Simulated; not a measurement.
Input and command of a calculation (plane waves; scalar-relativistic PAW potentials unless the input names others):

```yaml
crystal:
  lattice:
    - [5.664700624, 0.0, 0.0]
    - [0.0, 5.664700624, 0.0]
    - [0.0, 0.0, 4.5001226921]
  atoms:
    - { symbol: Ag, position: [0.3247959878, 0.3247959878, 0.0] }
    - { symbol: Ag, position: [0.1752040122, 0.8247959878, 0.5] }
    - { symbol: Ag, position: [0.6752040122, 0.6752040122, 0.0] }
    - { symbol: Ag, position: [0.8247959878, 0.1752040122, 0.5] }
    - { symbol: Pd, position: [0.0, 0.0, 0.0] }
    - { symbol: Pd, position: [0.5, 0.5, 0.5] }
basis:
  ecutwfc: 420
kpoints:
  mp_grid: { grid: [8, 8, 8] }
hamiltonian:
  xc: pbe
scf:
  occupations: { method: gaussian, width: 0.1 }
  max_iter: 60
output:
  forces: true
  eigenvalues: true
  stress: true
relax:
  adjacent_minimum: "off"
  f_tol: 0.01
  max_steps: 80
  cell: { stress_tol: 0.05 }
total_charge: 6
```

```bash
dft run input.yaml --threads 1 --pin off --max-ram 2560MiB --backend cpu --events-out ev --progress --plain --runs-dir out
```

Abridged log:
```
Basis set: ecut = 420 eV, 2811 PW (Γ), exchange–correlation on 80×80×64 points (8 copies of the dense FFT grid, shifted against one another)
Bands: 64, of which v1, the nominal top of the filled ones, is band 53 counted from 1 (52 counted from 0)
Symmetry: 16 space group operations
k-points: 75 of 512
SCF iter   1: F=—  HF=-44400.363400 eV  |F-HF|=—  |Δ(HF+E_count)|=         —  Δρ=3.01e-1  dr2=1.18e2  ethr=1.77e-3  ⟨swp⟩=5.0  Hψ=17233  notcnv=0  defer=185
SCF iter   2: F=—  HF=-44400.732620 eV  |F-HF|=—  |Δ(HF+E_count)|=   3.69e-1  Δρ=3.89e-1  dr2=1.88e2  ethr=1.77e-3  ⟨swp⟩=4.1  Hψ=16311  notcnv=0  defer=224
SCF iter   3: F=—  HF=-44360.125532 eV  |F-HF|=—  |Δ(HF+E_count)|=    4.06e1  Δρ=8.74e-2  dr2=8.77e0  ethr=1.77e-3  ⟨swp⟩=4.0  Hψ=13275  notcnv=0  defer=253
SCF iter   4: F=—  HF=-44360.646179 eV  |F-HF|=—  |Δ(HF+E_count)|=   5.21e-1  Δρ=1.13e-1  dr2=6.62e0  ethr=1.77e-3  ⟨swp⟩=3.1  Hψ=10504  notcnv=0  defer=231
SCF iter   5: F=—  HF=-44359.270414 eV  |F-HF|=—  |Δ(HF+E_count)|=    1.38e0  Δρ=2.99e-2  dr2=1.61e0  ethr=1.77e-3  ⟨swp⟩=2.1  Hψ=8954  notcnv=0  defer=227
SCF iter   6: F=—  HF=-44359.185490 eV  |F-HF|=—  |Δ(HF+E_count)|=   8.49e-2  Δρ=2.77e-2  dr2=9.07e-1  ethr=1.52e-3  ⟨swp⟩=2.0  Hψ=5722  notcnv=0  defer=235
SCF iter   7: F=—  HF=-44359.074321 eV  |F-HF|=—  |Δ(HF+E_count)|=   1.11e-1  Δρ=9.60e-3  dr2=1.78e-1  ethr=8.56e-4  ⟨swp⟩=2.0  Hψ=5034  notcnv=0  defer=235
SCF iter   8: F=—  HF=-44359.063238 eV  |F-HF|=—  |Δ(HF+E_count)|=   1.11e-2  Δρ=5.03e-3  dr2=3.10e-2  ethr=1.68e-4  ⟨swp⟩=1.2  Hψ=4833  notcnv=0  defer=235
   ...
SCF iter   2: F=—  HF=-44357.672892 eV  |F-HF|=—  |Δ(HF+E_count)|=   7.73e-4  Δρ=6.74e-5  dr2=2.12e-6  ethr=1.78e-9  ⟨swp⟩=2.0  Hψ=8833  notcnv=0
SCF iter   3: F=—  HF=-44357.672892 eV  |F-HF|=—  |Δ(HF+E_count)|=   2.66e-7  Δρ=4.55e-5  dr2=1.01e-6  ethr=1.78e-9  ⟨swp⟩=2.7  Hψ=7415  notcnv=0
SCF iter   4: F=—  HF=-44357.672891 eV  |F-HF|=—  |Δ(HF+E_count)|=   2.24e-7  Δρ=1.44e-5  dr2=1.04e-7  ethr=9.52e-10  ⟨swp⟩=1.0  Hψ=4800  notcnv=0
SCF iter   5: F=—  HF=-44357.672891 eV  |F-HF|=—  |Δ(HF+E_count)|=   9.42e-9  Δρ=3.09e-6  dr2=5.87e-9  ethr=9.79e-11  ⟨swp⟩=1.0  Hψ=4800  notcnv=0
SCF iter   6: F=—  HF=-44357.672891 eV  |F-HF|=—  |Δ(HF+E_count)|=  5.68e-10  Δρ=7.77e-7  dr2=1.03e-9  ethr=5.53e-12  ⟨swp⟩=2.2  Hψ=6044  notcnv=0
SCF iter   7: F=—  HF=-44357.672891 eV  |F-HF|=—  |Δ(HF+E_count)|=  5.82e-11  Δρ=4.16e-7  dr2=3.99e-10  ethr=1.00e-12  ⟨swp⟩=1.7  Hψ=6246  notcnv=0
SCF iter   8: F=—  HF=-44357.672891 eV  |F-HF|=—  |Δ(HF+E_count)|=  2.91e-11  Δρ=2.90e-7  dr2=1.91e-10  ethr=1.00e-12  ⟨swp⟩=1.0  Hψ=4800  notcnv=0
SCF iter   9: F=-44357.672891 eV  HF=-44357.672891 eV  |F-HF|=1.31e-10  |Δ(HF+E_count)|=  1.24e-10  Δρ=1.36e-7  dr2=2.42e-11  ethr=1.00e-12  ⟨swp⟩=3.0  Hψ=14610  notcnv=0
SCF 5 converged in 9 iterations: F = -44357.672891 eV  dr2 = 2.42e-11
SCF converged after 9 iterations
Free energy (F): -44357.672891 eV
Harris-Foulkes:  -44357.672891 eV  (|F-HF|=1.31e-10)
Internal energy: -44357.566450 eV  (E = F + TS)
E sigma→0 (E₀):  -44357.619671 eV
Entropy (-TS):   -0.106441 eV (-17.740 meV/atom)
Fermi energy:    8.087549 eV
--- Forces (eV/Å), atoms counted from 1 ---
  atom   1  Ag    -0.00590707    -0.00590707     0.00000000
  atom   2  Ag     0.00590707    -0.00590707     0.00000000
  atom   3  Ag     0.00590707     0.00590707     0.00000000
  atom   4  Ag    -0.00590707     0.00590707     0.00000000
  atom   5  Pd     0.00000000     0.00000000     0.00000000
  atom   6  Pd     0.00000000     0.00000000     0.00000000
--- Stress (GPa, compression-positive) ---
        0.023225       0.000000       0.000000
        0.000000       0.023225       0.000000
        0.000000       0.000000      -0.049080
  P = ⅓ Tr σ = -0.0009 GPa (-0.009 kbar)
--- Relaxed structure (4 steps of the walk, 4 accepted, 1 SCFs on fresh bases) ---
  F+E_penalty+E_count = -44357.67289141 eV   max|allowed force component| = 5.907e-3 eV/Å   (the final SCF, on the basis selected at the relaxed cell)
  cell:  # Å, volume = 146.6685 Å³
    - [5.61278276, 0.0, 0.0]
    - [0.0, 5.61278276, 0.0]
    - [0.0, 0.0, 4.65564966]
  atoms:
    - { symbol: Ag, position: [0.32372930, 0.32372930, 0.0] }
    - { symbol: Ag, position: [0.17627069, 0.82372930, 0.5] }
    - { symbol: Ag, position: [0.67627069, 0.67627069, 0.0] }
    - { symbol: Ag, position: [0.82372930, 0.17627069, 0.5] }
    - { symbol: Pd, position: [0.0, 0.0, 0.0] }
    - { symbol: Pd, position: [0.5, 0.5, 0.5] }
```

Task: Find the fault.

Result: The fault is a net charge on a solid that should be neutral, 6 electrons a cell too few, offset by a uniform background, so that energy and pressure hang on that convention (total_charge: not typed → 6, the first being the value of the sound run). Setting it back cures it. The run converged all the same, with a total energy on another zero, a relaxed volume of 24.44 Å³/atom, pressure 0.00 GPa (with the neutralising background of the charged cell), largest force 0.008 eV/Å, no gap on the mesh, so convergence alone doesn't show that an input is right. A reference run from the same start on usual settings converged, and the end of its own relaxation has a relaxed volume of 24.07 Å³/atom, pressure -0.01 GPa, largest force 0.004 eV/Å, no gap on the mesh.

It took 3.5 min on 1 thread of Intel(R) Xeon(R) Platinum 8375C CPU @ 2.90GHz (Ice Lake), on a shared host, peak memory 0.77 GiB.